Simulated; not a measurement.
## Structures of YSe$_{3}$: which is lowest?

Plane-wave DFT with scalar-relativistic PAW potentials, cutoff 420 eV, Γ-centred meshes chosen by cell and gap, Gaussian smearing with energies taken to zero width. Every cell was relaxed (cell and atoms) in a run of its own, within the symmetry of its start. Functional: PBE.

Relaxed structures (starts from databases or built by putting these elements on another compound's sites):
A. I4/mmm, 4 atoms in the computed cell, a = 3.946 Å, c = 12.376 Å; sites (symmetry × multiplicity) Y 4/mmm × 2, Se -4m2 × 4 + 4/mmm × 2; start: built
B. R-3m, 4 atoms in the computed cell, a = 9.118 Å, c = 5.278 Å; sites (symmetry × multiplicity) Y -3m × 3, Se .2/m × 9; start: built

**Question.** Rank them by energy. Could pressure change the order?

**Answer.**
```tsv
structure	group	E − E(lowest) (meV/atom)	V (Å³/atom)	gap on mesh (eV)
A	I4/mmm	0.0	24.09	0.00
B	R-3m	169	31.67	0.00
```

A is lowest, 169 meV/atom under B. The lowest is also the densest of these, so pressure wouldn't bring one of the others in at first order. Other structures may lie lower than all of these, and vibrations aren't counted.

Spin polarisation was left out, and a magnetic state may lie lower.

Cost: of two timed runs behind this (PBE cell relaxation; inputs of 4 atoms), the shorter took 2.1 min of wall time and the longer 6.2 min, on one thread of Arm Neoverse V2 or Intel Xeon 6975P-C (Granite Rapids). The hosts were shared with other jobs. The program was a development build.
